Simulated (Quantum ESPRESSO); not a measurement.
# NaF (Villiaumite): zone-centre phonons, part 3 of 5

Which modes does NaF (Villiaumite) have at the zone centre?

Quantum ESPRESSO 7.5; DFT PBE, scalar-relativistic, plane waves, GBRV ultrasoft pseudopotentials.

So far. Step 5 (Linear response at Γ): The acoustic modes at Γ come out as far as 4.1 cm⁻¹ from zero, where they should vanish, a small numerical error; the Born charges miss their sum rule by 0.0047 e, which is good. Step 6 (Zone-centre analysis): The rule moves no optical mode by more than 0.1 cm⁻¹.

## 7. A frozen mode

The atoms are moved along one mode, by 0.015 Å at most in any Cartesian component, and the restoring forces give its frequency without the response code: a check of the response kernel of this functional.

The input, frozen.in:

```
&CONTROL
  calculation = 'scf'
  prefix      = 'x'
  outdir      = './tmp'
  pseudo_dir  = './pseudo'
  tprnfor     = .true.
/
&SYSTEM
  ibrav       = 0
  nat         = 2
  ntyp        = 2
  ecutwfc     = 55.0
  ecutrho     = 440.0
  occupations = 'fixed'
  nbnd        = 10
/
&ELECTRONS
  conv_thr         = 1.0d-11
  mixing_beta      = 0.7
  electron_maxstep = 100
/
ATOMIC_SPECIES
 Na     22.9898  Na.upf
 F      18.9984  F.upf
CELL_PARAMETERS angstrom
    -2.358072108    0.000000000    2.358072108
     0.000000000    2.358072108    2.358072108
    -2.358072108    2.358072108    0.000000000
ATOMIC_POSITIONS crystal
 Na     0.002628360  -0.002628360   0.002628360
 F      0.496819436   0.503180564   0.496819436
K_POINTS automatic
 8 8 8 0 0 0
```

Run with:

```sh
$ OMP_NUM_THREADS=1 mpirun -n 4 pw.x -nk 4 -in frozen.in > frozen.out
```

Log:

```text
[banners, grids, parts of the stress and lines that vanish by symmetry left out]
[banner, memory and clock lines left out]
Program PWSCF v.7.5

     Message from routine setup:
     using ibrav=0 with symmetry is DISCOURAGED, use correct ibrav instead

     G-vector sticks info

     bravais-lattice index     =            0
     lattice parameter (alat)  =       6.3019  a.u.
     unit-cell volume          =     176.9693 (a.u.)^3
     number of atoms/cell      =            2
     number of atomic types    =            2
     number of electrons       =        16.00
     number of Kohn-Sham states=           10
     kinetic-energy cutoff     =      55.0000  Ry
     charge density cutoff     =     440.0000  Ry
     scf convergence threshold =      1.0E-11
     mixing beta               =       0.7000
     number of iterations used =            8  plain     mixing
     Exchange-correlation=  SLA  PW   PBX  PBC
                           (   1   4   3   4   0   0   0)

     celldm(1)=   6.301892  celldm(2)=   0.000000  celldm(3)=   0.000000
     celldm(4)=   0.000000  celldm(5)=   0.000000  celldm(6)=   0.000000

     crystal axes: (cart. coord. in units of alat)
               a(1) = (  -0.707107   0.000000   0.707107 )
               a(2) = (   0.000000   0.707107   0.707107 )
               a(3) = (  -0.707107   0.707107   0.000000 )

     reciprocal axes: (cart. coord. in units 2 pi/alat)
               b(1) = ( -0.707107 -0.707107  0.707107 )
               b(2) = (  0.707107  0.707107  0.707107 )
               b(3) = ( -0.707107  0.707107 -0.707107 )

     PseudoPot. # 1 for Na read from file:
     ./pseudo/Na.upf
     Pseudo is Ultrasoft, Zval =  9.0
     Using radial grid of  819 points,  5 beta functions with:
                l(1) =   0
                l(2) =   0
                l(3) =   1
                l(4) =   1
                l(5) =   2
     Q(r) pseudized with  8 coefficients,  rinner =    1.250   1.250   1.250
                                                       1.250   1.250

     PseudoPot. # 2 for F  read from file:
     ./pseudo/F.upf
     Pseudo is Ultrasoft, Zval =  7.0
     Using radial grid of  799 points,  4 beta functions with:
                l(1) =   0
                l(2) =   0
                l(3) =   1
                l(4) =   1
     Q(r) pseudized with  8 coefficients,  rinner =    0.950   0.950   0.950

     atomic species   valence    mass     pseudopotential
     Na                9.00    22.98980     Na( 1.00)
     F                 7.00    18.99840     F ( 1.00)

      8 Sym. Ops. (no inversion) found

   Cartesian axes

     site n.     atom                  positions (alat units)
         1        Na     tau(   1) = (  -0.0037171  -0.0000000  -0.0000000  )
         2        F      tau(   2) = (  -0.7026088   0.7071068   0.7071068  )

     number of k points=    59
                       cart. coord. in units 2pi/alat
        k(    1) = (   0.0000000   0.0000000   0.0000000), wk =   0.0039062
        k(    2) = (  -0.0883883   0.0883883  -0.0883883), wk =   0.0312500
        k(    3) = (  -0.1767767   0.1767767  -0.1767767), wk =   0.0312500
        [... further k-points left out ...]

     Dense  grid:    27581 G-vectors     FFT dimensions: (  45,  45,  45)

     Smooth grid:     9721 G-vectors     FFT dimensions: (  30,  30,  30)

     Initial potential from superposition of free atoms

     starting charge      15.9937, renormalised to      16.0000
     Starting wfcs are    9 randomized atomic wfcs +    1 random wfcs

     per-process dynamical memory:    27.7 Mb

     Self-consistent Calculation

     iteration #  1     ecut=    55.00 Ry     beta= 0.70
     Davidson diagonalization with overlap
     ethr =  1.00E-02,  avg # of iterations =  4.5

     total energy              =    -144.10461488 Ry
     estimated scf accuracy    <       0.22169919 Ry

     iteration #  2     ecut=    55.00 Ry     beta= 0.70
     Davidson diagonalization with overlap
     ethr =  1.39E-03,  avg # of iterations =  2.0

     total energy              =    -144.15140435 Ry
     estimated scf accuracy    <       0.25239586 Ry

     iteration #  3     ecut=    55.00 Ry     beta= 0.70
     Davidson diagonalization with overlap
     ethr =  1.39E-03,  avg # of iterations =  2.0

     total energy              =    -144.20243263 Ry
     estimated scf accuracy    <       0.00168806 Ry

     iteration #  4     ecut=    55.00 Ry     beta= 0.70
     Davidson diagonalization with overlap
     ethr =  1.06E-05,  avg # of iterations =  2.8

     total energy              =    -144.20269290 Ry
     estimated scf accuracy    <       0.00003870 Ry

     iteration #  5     ecut=    55.00 Ry     beta= 0.70
     Davidson diagonalization with overlap
     ethr =  2.42E-07,  avg # of iterations =  2.2

     total energy              =    -144.20269636 Ry
     estimated scf accuracy    <       0.00000262 Ry

     iteration #  6     ecut=    55.00 Ry     beta= 0.70
     Davidson diagonalization with overlap
     ethr =  1.64E-08,  avg # of iterations =  2.0

     total energy              =    -144.20269662 Ry
     estimated scf accuracy    <       0.00000060 Ry

     iteration #  7     ecut=    55.00 Ry     beta= 0.70
     Davidson diagonalization with overlap
     ethr =  3.76E-09,  avg # of iterations =  1.8

     total energy              =    -144.20269666 Ry
     estimated scf accuracy    <          5.0E-09 Ry

     iteration #  8     ecut=    55.00 Ry     beta= 0.70
     Davidson diagonalization with overlap
     ethr =  3.13E-11,  avg # of iterations =  2.0

     total energy              =    -144.20269666 Ry
     estimated scf accuracy    <          7.5E-10 Ry

     iteration #  9     ecut=    55.00 Ry     beta= 0.70
     Davidson diagonalization with overlap
     ethr =  4.68E-12,  avg # of iterations =  1.5

     total energy              =    -144.20269666 Ry
     estimated scf accuracy    <          2.0E-11 Ry

     iteration # 10     ecut=    55.00 Ry     beta= 0.70
     Davidson diagonalization with overlap
     ethr =  1.22E-13,  avg # of iterations =  2.0

     End of self-consistent calculation

          k = 0.0000 0.0000 0.0000 (  1243 PWs)   bands (ev):

   -46.8219 -18.7096 -18.6996 -18.6996 -18.6482   0.4275   0.4276   0.4276
     6.4485  19.0321

          k =-0.0884 0.0884-0.0884 (  1230 PWs)   bands (ev):

   -46.8204 -18.9522 -18.7012 -18.7012 -18.3890   0.1517   0.3927   0.3927
     6.9746  17.3419

     [... levels at further k-points left out ...]

     highest occupied, lowest unoccupied level (ev):     0.4276    6.4485

!    total energy              =    -144.20269666 Ry
     estimated scf accuracy    <          2.1E-13 Ry

     The total energy is the sum of the following terms:
     one-electron contribution =     -89.18460705 Ry
     hartree contribution      =      51.12419211 Ry
     xc contribution           =     -23.86169370 Ry
     ewald contribution        =     -82.28058802 Ry

     convergence has been achieved in  10 iterations

     Forces acting on atoms (cartesian axes, Ry/au):

     atom    1 type  1   force =     0.00209176   -0.00000000    0.00000000
     atom    2 type  2   force =    -0.00209176    0.00000000   -0.00000000

     Total force =     0.002958     Total SCF correction =     0.000000

     XML data file, charge density, pseudopotentials, collected wavefunctions
```

It took 3.9 s on 4 MPI ranks of AMD EPYC 9R14 (Zen 4), shared host.

This step gave:

```yaml
frequency_from_the_forces: 226.5 cm⁻¹
frequency_from_linear_response: 225.9 cm⁻¹
```

The forces give 226.5 cm⁻¹ against 225.9 cm⁻¹ from linear response after the sum rule.

## 8. The LO-TO splitting (1 0 0)

A longitudinal polar mode sets up a macroscopic field that stiffens it; the term hangs on the direction from which q goes to zero.

The input, dynmat.in:

```
&INPUT
  fildyn = 'g.dyn'
  asr    = 'simple'
  fileig = 'dynmat.eig'
  q(1)   = 1.0
  q(2)   = 0.0
  q(3)   = 0.0
/
```

Run with:

```sh
$ dynmat.x -in dynmat.in > dynmat.out
```

Log:

```text
[banner, memory and clock lines left out]
Program DYNMAT v.7.5

     Reading Dynamical Matrix from file g.dyn
     ...Force constants read
     ...epsilon and Z* read

     Polarizability (A^3 units)
     multiply by 0.777491 for Clausius-Mossotti correction
         1.791694    0.000000    0.000000
         0.000000    1.791694   -0.000000
        -0.000000   -0.000000    1.791694

     IR activities are in (D/A)^2/amu units

# mode   [cm-1]    [THz]      IR
    1     -0.00   -0.0000    0.0000
    2     -0.00   -0.0000    0.0000
    3     -0.00   -0.0000    0.0000
    4    225.93    6.7733    2.3032
    5    225.93    6.7733    2.3032
    6    389.66   11.6816    2.3032
```

Run time: 1.1 s. Hardware: 1 thread.

Read from the output:

```yaml
highest_mode_moved_by_the_lo_to_term: 389.7 cm⁻¹
```

Zone-centre frequencies as printed; negative means imaginary. Modes:

```csv
mode,frequency (cm⁻¹)
1,0
2,0
3,0
4,225.9
5,225.9
6,389.7
```

The field moves one mode, from 226 to 390 cm⁻¹; the others stay.

## 9. Self-consistent run for the response, volume × 0.94

Bonds stiffen under compression, so frequencies follow the volume; the atoms are not relaxed anew.

The input, scf.in:

```
&CONTROL
  calculation = 'scf'
  prefix      = 'x'
  outdir      = './tmp'
  pseudo_dir  = './pseudo'
  tprnfor     = .true.
  tstress     = .true.
/
&SYSTEM
  ibrav       = 0
  nat         = 2
  ntyp        = 2
  ecutwfc     = 55.0
  ecutrho     = 440.0
  occupations = 'fixed'
  nbnd        = 10
/
&ELECTRONS
  conv_thr         = 1.0d-12
  mixing_beta      = 0.7
  electron_maxstep = 100
/
ATOMIC_SPECIES
 Na     22.9898  Na.upf
 F      18.9984  F.upf
CELL_PARAMETERS angstrom
    -2.309934680    0.000000000    2.309934680
     0.000000000    2.309934680    2.309934680
    -2.309934680    2.309934680    0.000000000
ATOMIC_POSITIONS crystal
 Na     0.000000000   0.000000000   0.000000000
 F      0.500000000   0.500000000   0.500000000
K_POINTS automatic
 8 8 8 0 0 0
```

Run with:

```sh
$ OMP_NUM_THREADS=1 mpirun -n 4 pw.x -nk 4 -in scf.in > scf.out
```

Log:

```text
[banners, grids, parts of the stress and lines that vanish by symmetry left out]
[banner, memory and clock lines left out]
Program PWSCF v.7.5

[...]
kinetic-energy cutoff     =      55.0000  Ry
     charge density cutoff     =     440.0000  Ry
     scf convergence threshold =      1.0E-12
[...]
Exchange-correlation=  SLA  PW   PBX  PBC
                           (   1   4   3   4   0   0   0)
[...]
48 Sym. Ops., with inversion, found
[...]
number of k points=    29
[...]
End of self-consistent calculation
[...]
highest occupied, lowest unoccupied level (ev):     0.8634    7.2073
!    total energy              =    -144.20163478 Ry
[...]
convergence has been achieved in  10 iterations
[...]
atom    1 type  1   force =    -0.00000000   -0.00000000   -0.00000000
     atom    2 type  2   force =     0.00000000    0.00000000    0.00000000
     Total force =     0.000000     Total SCF correction =     0.000000
[...]
total   stress  (Ry/bohr**3)                   (kbar)     P=       32.20
[...]
XML data file, charge density, pseudopotentials, collected wavefunctions
```

The job ended after 3.4 s (4 MPI ranks; 11 s of CPU time).

This step gave:

| Item | Value |
| --- | --- |
| volume per atom | 12.33 Å³ |
| pressure | 3.22 GPa |
| gap on the k-mesh | 6.344 eV |

[end of part 3 of 5]

[Host names and launcher messages were left out of these logs when they were recorded.]

[Logs are printed without paths, hosts, clocks, repeated set-up lines and the standing remarks that a program may print on its own settings, such as how far it seeks lower states.]

[Hosts, paths, dates, database ids (printed as entryN), source tags and the programs' standing remarks are cut or masked in the printed files.]
